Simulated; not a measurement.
## An added Li started as a split pair with a Li atom in rocksalt LiBr, 65 atoms, charge +1

Theory: DFT, PBEsol, PAW, plane waves.

Command:

```sh
dft run in.yaml --threads 8 --pin off --max-ram 13300MiB --runs-dir r --events-out ev --progress --plain
```

The input less its lattice and atoms:

```yaml
crystal:
  symmetry: { detect: false }
kpoints:
  mp_grid: { grid: [1, 1, 1], shift: [0.25, 0.25, 0.25] }
hamiltonian:
  xc: pbesol
total_charge: 1
scf:
  occupations: { method: fermi_dirac, width: 0.01 }
relax:
  f_tol: 0.03
  max_steps: 80
  escape_saddle: false
  adjacent_minimum: "off"
output:
  forces: true
  eigenvalues: true
  populations: true
  charged_corrections: { epsilon: 13 }
```

Start:

```xyz
65
Lattice="10.8226 0.0000 0.0000 0.0000 10.8226 0.0000 0.0000 0.0000 10.8226" Properties=species:S:1:pos:R:3 pbc="T T T"
Br    2.7166   10.8148    0.0332
Br    2.7281   10.7944    5.4288
Br    2.7538    5.4214    0.0220
Br    2.7019    5.4027    5.3933
Br    8.1291   10.7831    0.0546
Br    8.1044    0.0093    5.4439
Br    8.1237    5.3644    0.0035
Br    8.1054    5.4045    5.4065
Br    0.0080    2.6778    0.0112
Br   10.8069    2.7033    5.4097
Br    0.0117    8.1083    0.0105
Br    0.0249    8.1287    5.4595
Br    5.4077    2.6851   10.8165
Br    5.4385    2.7145    5.4450
Br    5.4246    8.0856    0.0056
Br    5.4289    8.1243    5.4443
Br    0.0079   10.8145    2.7136
Br   10.7975   10.8175    8.0952
Br    0.0198    5.4034    2.7136
Br   10.8087    5.4439    8.1286
Br    5.4125   10.8200    2.6779
Br    5.4043   10.7840    8.0795
Br    5.4046    5.3915    2.7006
Br    5.3946    5.4161    8.1124
Br    2.7055    2.7009    2.6813
Br    2.7380    2.7201    8.1163
Br    2.6850    8.1011    2.7381
Br    2.7011    8.1273    8.1271
Br    8.1110    2.7272    2.6933
Br    8.1080    2.7083    8.0899
Br    8.1315    8.0984    2.7029
Br    8.1138    8.1138    8.1029
Li    0.0079    0.0263    0.0149
Li    0.0270    0.0311    5.4667
Li   10.7825    5.4168    0.0528
Li   10.8172    5.3984    5.3846
Li    5.4103   10.8092   10.8121
Li    5.4510   10.7761    5.3952
Li    5.4071    5.3954   10.8172
Li    4.4364    4.4008    5.3913
Li    2.7104    2.7186    0.0083
Li    2.6977    2.7315    5.3755
Li    2.7174    8.1303   10.8215
Li    2.7111    8.1091    5.3633
Li    8.0951    2.7358    0.0007
Li    8.1228    2.6869    5.3978
Li    8.0929    8.1086   10.8106
Li    8.0796    8.1510    5.4189
Li    2.7242    0.0323    2.7256
Li    2.7030    0.0189    8.1186
Li    2.7341    5.3815    2.7425
Li    2.7146    5.3916    8.1185
Li    8.1290    0.0095    2.7171
Li    8.1312    0.0086    8.1154
Li    8.1295    5.3717    2.6874
Li    8.1092    5.4392    8.1148
Li   10.8161    2.6895    2.7125
Li    0.0135    2.7228    8.1265
Li    0.0028    8.1152    2.6848
Li    0.0275    8.1118    8.1163
Li    5.4683    2.6755    2.6708
Li    5.3877    2.6975    8.1135
Li    5.3920    8.1369    2.6952
Li    5.4145    8.1473    8.0887
Li    6.4081    6.4093    5.4293
```

Steps:

| step | energy less the first (eV) | largest force component (eV/Å) |
| --- | --- | --- |
| start | 0.000 | 2.785 |
| 1 | -1.537 | 1.376 |
| 2 | -2.257 | 0.087 |
| 3 | -2.265 | 0.058 |
| 4 | -2.291 | 0.123 |
| 5 | -2.346 | 0.248 |
| 6 | -2.429 | 0.265 |
| 7 | -2.511 | 0.109 |
| 8 | -2.549 | 0.064 |
| 9 | -2.587 | 0.131 |
| 10 | -2.642 | 0.130 |
| 11 | -2.701 | 0.091 |
| 12 | -2.749 | 0.044 |
| 13 | -2.761 | 0.015 |

A structure on the way, about -2.51 eV from the start:

```xyz
65
Lattice="10.8226 0.0000 0.0000 0.0000 10.8226 0.0000 0.0000 0.0000 10.8226" Properties=species:S:1:pos:R:3 pbc="T T T"
Br    2.7130    0.0095    0.0211
Br    2.6951   10.8015    5.4149
Br    2.7073    5.4103   10.8153
Br    2.6023    5.4503    5.4706
Br    8.1158   10.7998   10.8026
Br    8.1318    0.0116    5.4113
Br    8.1244    5.4026    0.0096
Br    8.2238    5.3621    5.3505
Br    0.0164    2.7066    0.0194
Br   10.8108    2.6904    5.4129
Br   10.8091    8.1108   10.7985
Br    0.0210    8.1277    5.4102
Br    5.4167    2.7002   10.8171
Br    5.4556    2.5983    5.4715
Br    5.4128    8.1164    0.0116
Br    5.3683    8.2205    5.3505
Br    0.0228    0.0150    2.7029
Br   10.8007   10.7952    8.1195
Br   10.8100    5.4114    2.6920
Br    0.0189    5.4050    8.1339
Br    5.4185   10.8037    2.6887
Br    5.4106    0.0120    8.1303
Br    5.4697    5.4621    2.5735
Br    5.3543    5.3475    8.2463
Br    2.8013    2.7979    2.7948
Br    2.6986    2.6907    8.1227
Br    2.7050    8.1203    2.7071
Br    2.6996    8.1174    8.1193
Br    8.1247    2.7033    2.7064
Br    8.1217    2.6948    8.1158
Br    8.1326    8.1269    2.6983
Br    8.0131    8.0085    8.0163
Li    0.0035   10.8203   10.8217
Li    0.0035   10.8216    5.4076
Li    0.0043    5.4071    0.0028
Li    0.0022    5.4062    5.4115
Li    5.4131    0.0002    0.0006
Li    5.4193   10.8184    5.4121
Li    5.4162    5.4082   10.8225
Li    4.5683    4.5631    4.5225
Li    2.7088    2.7024    0.0083
Li    2.5556    2.5458    5.5071
Li    2.6875    8.1337    0.0023
Li    2.6741    8.1478    5.4108
Li    8.1391    2.6790    0.0015
Li    8.1551    2.6666    5.4112
Li    8.1186    8.1085   10.8157
Li    8.2822    8.2729    5.3052
Li    2.7104    0.0120    2.7107
Li    2.6783   10.8152    8.1447
Li    2.5652    5.5051    2.5702
Li    2.6565    5.4048    8.1625
Li    8.1455    0.0067    2.6794
Li    8.1191   10.8078    8.1163
Li    8.1683    5.4130    2.6607
Li    8.2712    5.3009    8.2628
Li    0.0163    2.7029    2.7093
Li   10.8225    2.6731    8.1439
Li    0.0088    8.1402    2.6766
Li   10.8125    8.1138    8.1131
Li    5.5103    2.5595    2.5717
Li    5.4121    2.6512    8.1649
Li    5.4176    8.1628    2.6616
Li    5.3061    8.2654    8.2656
Li    6.3313    6.3282    6.3832
```

End:

```xyz
65
Lattice="10.8226 0.0000 0.0000 0.0000 10.8226 0.0000 0.0000 0.0000 10.8226" Properties=species:S:1:pos:R:3 pbc="T T T"
Br    2.6923   10.7941   10.7981
Br    2.6963   10.7913    5.3961
Br    2.6967    5.3920   10.7951
Br    2.6593    5.3868    5.3915
Br    8.0950   10.7891   10.7931
Br    8.0986    0.0096    5.3971
Br    8.0978    5.3932    0.0126
Br    8.1151    5.3712    5.3750
Br   10.8004    2.6861   10.7982
Br   10.7976    2.6901    5.3962
Br   10.7953    8.0888   10.7935
Br    0.0155    8.0924    5.3974
Br    5.3984    2.6905   10.7950
Br    5.3930    2.6532    5.3913
Br    5.3994    8.0917    0.0125
Br    5.3772    8.1089    5.3748
Br   10.8002   10.7942    2.6900
Br   10.7952   10.7892    8.0932
Br   10.7974    5.3922    2.6937
Br    0.0151    5.3927    8.0967
Br    5.3982   10.7914    2.6940
Br    5.3987    0.0091    8.0969
Br    5.3931    5.3869    2.6568
Br    5.3769    5.3706    8.1121
Br    2.6899    2.6836    2.6885
Br    2.6937    2.6876    8.0935
Br    2.6945    8.0884    2.6919
Br    2.6657    8.0955    8.1000
Br    8.0947    2.6883    2.6921
Br    8.1016    2.6592    8.1002
Br    8.1022    8.0960    2.6631
Br    8.1071    8.1004    8.1040
Li   10.8140   10.8077   10.8116
Li    0.0187    0.0129    5.3850
Li    0.0189    5.3813    0.0169
Li    0.0070    5.3734    5.3770
Li    5.3874    0.0128    0.0170
Li    5.3803    0.0006    5.3776
Li    5.3795    5.3735    0.0074
Li    5.1524    5.1467    5.1456
Li    2.6806    2.6741   10.8099
Li    2.6620    2.6554    5.3824
Li    2.6569    8.0964    0.0156
Li    2.6646    8.1000    5.3790
Li    8.1028    2.6506    0.0160
Li    8.1064    2.6585    5.3792
Li    8.1132    8.1066    0.0152
Li    8.3420    8.3358    5.1588
Li    2.6801   10.8053    2.6783
Li    2.6557    0.0108    8.1009
Li    2.6599    5.3775    2.6599
Li    2.6611    5.3754    8.1044
Li    8.1028    0.0124    2.6543
Li    8.1134    0.0111    8.1110
Li    8.1086    5.3756    2.6620
Li    8.3441    5.1541    8.3402
Li   10.8115    2.6739    2.6783
Li    0.0170    2.6496    8.1011
Li    0.0185    8.0969    2.6547
Li    0.0176    8.1073    8.1112
Li    5.3835    2.6538    2.6597
Li    5.3813    2.6550    8.1045
Li    5.3816    8.1023    2.6619
Li    5.1605    8.3377    8.3401
Li    6.7392    6.7330    6.7379
```

Self-consistency was reached.

Time: 110 s of wall time on 8 threads of a Platinum 8259CL processor, on a host shared with other runs; peak host memory 1.9 GiB.

(1) How much energy did the relaxation gain, and which atom moved most?

The one k point has no symmetry partners, which can distort the end along one axis.

## Answers

(1) 2.76 eV in 13 steps, from a start with small random displacements (neighbours that lie too close to an added atom are first pushed off); atom 65 (Li) moved 1.39 Å, the median atom 0.05 Å (drift of the whole cell removed).

Hardware used: 8 threads of Intel Xeon Platinum 8259CL. The machine was shared, and the program was a development build.
